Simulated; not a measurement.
**Si$_{7}$Sb$_{4}$: reading a single point**

```
Si Sb
1.0
     3.43060    3.27931    0.12267
     5.24924   -1.89224   -4.37481
    -5.18627    1.53005   -4.14950
Si Sb
7 4
Direct
  0.50004 0.16159 0.15410
  0.00586 0.67028 0.63795
  0.22729 0.89788 0.39840
  0.74850 0.42483 0.90356
  0.99703 0.34433 0.32409
  0.47096 0.85026 0.83583
  0.23930 0.57514 0.12178
  0.99475 0.03710 0.02272
  0.46679 0.51067 0.48589
  0.73915 0.74021 0.25418
  0.24124 0.24559 0.76015
```

Level: revPBE, no spin polarisation; 420 eV; 4×3×3 (shifted by 0.5, 0, 0 steps) mesh; fermi-dirac occupations (width 0.1 eV); the program, fixed geometry.

Q: What is the formation energy?

A: 0.97 eV an atom against the elements' usual phases (free molecules for gases, crystals otherwise, with no correction for O₂ or N₂), so at this geometry it isn't bound against them. Relaxing would lower it.

Q: How is the charge shared?

A: Bader charges in e: Si -0.06 to +0.02, Sb -0.06 to +0.11. In the mean Sb gives up most and Si takes most.

Q: Metal or insulator?

A: It is a metal, with about 5 states/eV a cell as the mean within 0.25 eV of the Fermi level, mostly Si p (49 %), Sb p (27 %) and Si s (12 %).

Q: What does the stress say?

A: The pressure is 22.9 GPa (compression positive), so with the atoms held at these fractions the cell would first expand; the forces are large, so a full relaxation may end otherwise. The principal stresses 16.2, 26.1, 26.3 GPa differ, so its shape would change too.

Origin: a cell with a point defect, so it need not be a known compound. Caveats: the k mesh is coarse if the cell is a metal; atoms or cell far from equilibrium; forces of this functional can be a tenth off on these datasets.

Time and hardware: the run behind this (11 atoms in its input) needed 87 s of wall time on 2 threads (processor not recorded). The program was a development build.
